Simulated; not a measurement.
input.yaml

```yaml
crystal:
  lattice:
    - [0.0, 1.7498723239, 1.7498723239]
    - [1.7498723239, 0.0, 1.7498723239]
    - [1.7498723239, 1.7498723239, 0.0]
  atoms:
    - { symbol: Cr, position: [0.0, 0.0, 0.0] }
hamiltonian:
  xc: r2scan
  pseudopotentials:
    kind: paw
    paw:
      Cr: "pseudopotentials/Cr.paw"
basis:
  ecutwfc: 500
  fft_grid_basis: typed
kpoints:
  mp_grid: { grid: [17, 17, 17], shift: [0, 0, 0] }
magnetization:
  spin_polarized: false
scf:
  occupations: { method: fermi_dirac, width: 0.1 }
  lower_state_search: "off"
output:
  stress: true
```

Output

```
Engine: dft, x86_64-unknown-linux-gnu
Pseudopotentials: kind: paw
Pseudopotential: Cr, paw, valence charge 14, recommended cutoff 500 eV (meta_gga) 
Functional definition: r2SCAN
  parameter k0 = 0.174
  parameter k1 = 0.065
  parameter a1 = 4.9479
  exchange = r2scan_x(k0 = k0, k1 = k1, a1 = a1)
  correlation = r2scan_c
Crystal: 1 atoms, lattice volume = 10.716 Å³
Basis set: ecut = 500 eV, 283 PW (Γ), exchange–correlation on 80×80×80 points (64 copies of the dense FFT grid, shifted against one another)
Bands: 11, of which v1, the nominal top of the filled ones, is band 7 counted from 1 (6 counted from 0)
Symmetry: 48 space group operations
Space group: Fm-3m (ITA 225), of the structure as read, at distance tolerance 2.2e-5 Å
k-points: 165 of 4913
Non-local potential: Cr, projectors of the file, l = 0: 3, l = 1: 2, l = 2: 3, l = 3: 1
PAW form: soft (Blöchl's): semilocal exchange-correlation on the pseudo side does not see the compensation charge
PAW frozen core: Cr, regenerated for the run's functional (the file was generated under x = pbe(κ = 0.804, μ = 0.2195149727645171), c = pbe(β = 0.06672455060314922))
PAW one-centre angular grid: Cr, 590 points (default); XC on 160 Gauss nodes
Initial density: superposition of atomic densities (neutral atoms: chi_scale 0, normalization atom), corrected by the library's trained network
Initial wavefunctions: pseudopotential atomic-orbital guess
Functional: x = r2scan, c = r2scan; τ floored in thin density (d = 2e-4 eV/Å³)
SCF iter   1: F=-3381.942169 eV  HF=-3381.950881 eV  |F-HF|=8.71e-3  |Δ(HF+E_count)|=         —  Δρ=1.13e-2  dr2=8.54e-3  dr2_τ=8.53e-3  ethr=1.77e-3  ⟨swp⟩=4.2  Hψ=9026  notcnv=0
SCF iter   2: F=-3381.948633 eV  HF=-3381.951373 eV  |F-HF|=2.74e-3  |Δ(HF+E_count)|=   4.92e-4  Δρ=7.89e-3  dr2=4.23e-3  dr2_τ=2.47e-4  ethr=6.10e-5  ⟨swp⟩=2.4  Hψ=4794  notcnv=0  defer=2
SCF iter   3: F=-3381.950550 eV  HF=-3381.950451 eV  |F-HF|=9.99e-5  |Δ(HF+E_count)|=   9.22e-4  Δρ=2.08e-3  dr2=1.13e-4  dr2_τ=7.94e-5  ethr=3.02e-5  ⟨swp⟩=2.4  Hψ=2824  notcnv=0  defer=2
SCF iter   4: F=-3381.950570 eV  HF=-3381.950570 eV  |F-HF|=3.90e-7  |Δ(HF+E_count)|=   1.19e-4  Δρ=1.15e-4  dr2=5.03e-7  dr2_τ=3.84e-7  ethr=8.08e-7  ⟨swp⟩=2.0  Hψ=2351  notcnv=0  defer=2
iter 5 did not close the SCF: its close was put off for the readings that it lacked (scf_convergence_deferred on its scf_iter line)
SCF iter   5: F=-3381.950570 eV  HF=-3381.950570 eV  |F-HF|=3.29e-8  |Δ(HF+E_count)|=   4.28e-7  Δρ=3.88e-5  dr2=5.01e-8  dr2_τ=8.73e-9  ethr=3.59e-9  ⟨swp⟩=2.0  Hψ=2997  notcnv=0  defer=2
SCF iter   6: F=-3381.950570 eV  HF=-3381.950570 eV  |F-HF|=1.68e-10  |Δ(HF+E_count)|=   5.19e-8  Δρ=5.53e-6  dr2=1.19e-9  dr2_τ=2.08e-10  ethr=3.58e-10  ⟨swp⟩=1.5  Hψ=5635  notcnv=0
SCF 1 converged in 6 iterations: F = -3381.950570 eV  dr2 = 1.19e-9
SCF converged after 6 iterations
Free energy (F): -3381.950570 eV
Harris-Foulkes:  -3381.950570 eV  (|F-HF|=1.68e-10)
Internal energy: -3381.902253 eV  (E = F + TS)
E sigma→0 (E₀):  -3381.926412 eV
Entropy (-TS):   -0.048317 eV (-48.317 meV/atom)
Fermi energy:    20.845496 eV
--- Per-component energies (eV) ---
  E_band       = -136.373225
  E_kinetic    = 346.644367
  E_local      = -1110.064506  (includes V_loc(G=0)·N_el)
  E_nonlocal   = 80.161782
  E_hartree    = 492.369454
  E_xc         = -138.733856
  E_vxc        = -202.005995  (∫ρ·V_xc dr)
  E_paw        = -1203.301675  (= ΣΔE_a)
  E_vpaw       = -248.631258  (= ΣTr[D̂ρ^β])
  E_aug_tail   = 0.000262  (compensation charges beyond the density's cutoff)
  E_vtau       = 12.784549  (kinetic-family band-sum trace: ∫τ·v_τ [+ j·A + Jᵃ·Aᵃ] dr)
  E_ewald      = -1848.705754
  E_core_change = -0.272327  (= ΣΔE_core)
  E_smearing   = -0.048317  (= −TS)
  E_closure    = 0.000000  (closes the sum)
  Σ components = -3381.950570   (vs F -3381.950570, Δ=0.00e0)
--- Stress (GPa, compression-positive) ---
       25.124866      -0.000000       0.000000
       -0.000000      25.124866      -0.000000
        0.000000       0.000000      25.124866
  P = ⅓ Tr σ = 25.1249 GPa (251.249 kbar)
```

Launched by

```sh
dft run input.yaml --threads 1 --pin off --max-ram 3584MiB --backend cpu --events-out ev --progress --plain --runs-dir out
```

On 1 thread of Intel(R) Xeon(R) Platinum 8259CL CPU @ 2.50GHz (Skylake/Cascade Lake) (shared host) this took about 4.5 s of wall time and 4.5 s of CPU time.
